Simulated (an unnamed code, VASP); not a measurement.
**One calculation of InP, two programs**

```
In P
1.0
     0.00000    2.97989    2.97989
     2.97989    0.00000    2.97989
     2.97989    2.97989    0.00000
In P
1 1
Direct
  0.00000 0.00000 0.00000
  0.25000 0.25000 0.25000
```

The cell was built by a generator and isn't the measured one.

Alike in both runs: functional PBE; k mesh 10 × 10 × 10; occupations gaussian, width 0.02 eV; no spin polarisation.

The unnamed code relaxed the structure, and its values are those at the end. VASP's run is a single point on that final structure, the one shown.

|  | VASP | unnamed code |
| --- | --- | --- |
| version | VASP 6.6.1 | unnamed code |
| potentials or method | VASP PAW PBE potentials, release 64 (In_d, P) | scalar-relativistic, plane waves, PAW |
| plane-wave cutoff (eV) | 520 | 420 |
| valence electrons in the cell | 18 | 18 |

```csv
,VASP,unnamed code,unnamed code less VASP
gap on the k mesh at the Fermi level (eV),0.44,0.44,+0.003
least direct gap on the mesh (eV),0.44,0.44,+0.003
pressure (GPa),-0.1,0.0,+0.05
```

The functional is the same, so the differences come from potentials, cutoffs and numerics.

Caveats: spin-orbit coupling is left out, which moves the levels of the heavy elements.

How long it took:

- unnamed code: 9.8 s of wall time on 4 threads of an Intel Xeon Platinum 8259CL (Skylake/Cascade Lake), started by `dft run input.yaml --threads 4 --pin off --max-ram 10240MiB --backend cpu --events-out ev --progress --plain --runs-dir out`.

Each run was timed once on a host shared with other jobs, which can slow it. The unnamed code's time covers its whole relaxation, of 4 steps. The unnamed code was a development build.
